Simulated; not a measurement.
Free-standing sheet of HgTe (a trial structure of the honeycomb type), relaxed with PBE+D3(BJ):

```
CELL_PARAMETERS angstrom
4.69433 0.00000 0.00000
-2.34716 4.06541 0.00000
0.00000 0.00000 28.00000
ATOMIC_POSITIONS crystal
Hg 0.33333 0.66667 0.50994
Te 0.66667 0.33333 0.49006
```

The first numbers come from DFT PBE+D3(BJ), scalar-relativistic, plane waves, PAW. Plane waves to 420 eV, a k mesh through Γ of 9×9×1 on the computed 2-atom cell and Gaussian smearing (0.01 eV); no spin polarisation. No periodic images along c.

- Band gap on the sampled k points: 0.15 eV
- Least direct gap: 0.15 eV (the gap is direct)
- Ionisation potential from the Kohn-Sham band edge: 4.96 eV (top face), 5.40 eV (bottom face)
- Electron affinity from the Kohn-Sham band edge: 4.81 eV (top face), 5.25 eV (bottom face)

Task: What does r2SCAN give at the same atoms (9×9×1 mesh, 500 eV)?

Result: Band gap on the sampled k points 0.37 eV; least direct gap 0.37 eV (the gap is direct); ionisation potential from the Kohn-Sham band edge 5.08 eV (top face), 5.62 eV (bottom face); electron affinity from the Kohn-Sham band edge 4.71 eV (top face), 5.24 eV (bottom face).

Spin-orbit coupling is left out, which matters for the bands of heavy elements. Gaps are read on the k points sampled, so a band crossing between them can be missed.

Wall-clock times with 2 atoms in the input: PBE+D3(BJ) single point, 52 s; r2SCAN single point, 56 s. They ran on one thread (processor not recorded). This isn't a like-for-like benchmark. The program was a development build.
